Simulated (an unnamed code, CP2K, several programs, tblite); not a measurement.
Energy against volume for BeSiSb2 as one 4-atom ordering (P3m1) on the wurtzite lattice, at fixed shape and fractional coordinates, computed by several methods (PBE and r2SCAN, where shown, with plane waves in the unnamed code); the cell shown is that of r2SCAN. With free coordinates or axes held, a curve is too stiff, and on another method's shape its minimum isn't the method's own volume. The symmetry is P3m1 (No. 156, trigonal); conventional cell a = 4.095 Å, c = 6.778 Å, 24.61 Å³ an atom. Be is surrounded by 4 Sb at 2.42–2.53 Å; Si is surrounded by 4 Sb at 2.55–2.63 Å; Sb is surrounded by 1 Be at 2.53 Å and 3 Si at 2.63 Å; Sb is surrounded by 3 Be at 2.42 Å and 1 Si at 2.55 Å. The structure was generated, not taken from experiment, and needn't be the ground state; spin polarisation is off. Energies count from each curve's lowest point; fits are third-order Birch-Murnaghan.

```cif
data_structure
_symmetry_space_group_name_H-M 'P3m1'
_symmetry_Int_Tables_number 156
_cell_length_a 4.0950
_cell_length_b 4.0950
_cell_length_c 6.7777
_cell_angle_alpha 90.000
_cell_angle_beta 90.000
_cell_angle_gamma 120.000
_cell_volume 98.43
loop_
_atom_site_label
_atom_site_type_symbol
_atom_site_symmetry_multiplicity
_atom_site_Wyckoff_symbol
_atom_site_fract_x
_atom_site_fract_y
_atom_site_fract_z
_atom_site_occupancy
Be1 Be 1 b 0.33333 0.66667 0.97789 1
Si1 Si 1 c 0.66667 0.33333 0.52199 1
Sb1 Sb 1 b 0.33333 0.66667 0.35147 1
Sb2 Sb 1 c 0.66667 0.33333 0.89865 1
```

Question: r2SCAN, on the shape of its own relaxed cell, gives
```
V (Å³/atom)  E (meV/atom)
     23.130         19.07
     23.869          4.48
     24.607          0.00
     25.345          3.96
     26.083         15.19
```
What equilibrium volume and bulk modulus follow?

Answer: V₀ = 24.61 Å³ an atom and B₀ = 61 GPa.

PBE/DZVP (CP2K), on the shape of the cell shown:
```
V (Å³/atom)  E (meV/atom)
     21.654        107.52
     23.130         20.32
     24.607          3.04
     26.083          0.00
     27.560         23.07
```
The points scatter about a smooth fit, so no fit is quoted.

PBE/SZV (CP2K), on the shape of the cell shown:
```tsv
V (Å³/atom)	E (meV/atom)
21.654	394.88
23.130	216.56
24.607	116.33
26.083	41.75
27.560	0.00
```
The lowest point is an end point, so the minimum isn't bracketed.

light PBE (260 eV, its own mesh), on the shape of the cell shown:
```csv
V (Å³/atom),E (meV/atom)
22.638,57.91
23.623,16.08
24.607,1.80
25.591,0.00
26.575,13.88
27.560,36.37
```
The points scatter about a smooth fit, as a low cutoff and a light mesh can make them, so no fit is quoted.

Question: GFN1-xTB (tblite), on the shape of the cell shown, as a cluster of 72 atoms at the zone centre, gives
```tsv
V (Å³/atom)	E (meV/atom)
21.654	42.40
23.130	0.00
24.607	8.66
26.083	52.33
27.560	119.84
```
What equilibrium volume and bulk modulus follow?

Answer: V₀ = 23.55 Å³ an atom and B₀ = 78 GPa.

Wall-clock times, where recorded: PBE single point in the unnamed code (6 runs, 4 atoms), 0.84 to 1.3 s each on 2 threads; r2SCAN single point in the unnamed code (5 runs, 4 atoms), 5.7 to 7.1 s each on 2 threads. They ran on Arm Neoverse V2. The hosts were shared, and the unnamed code was a development build.
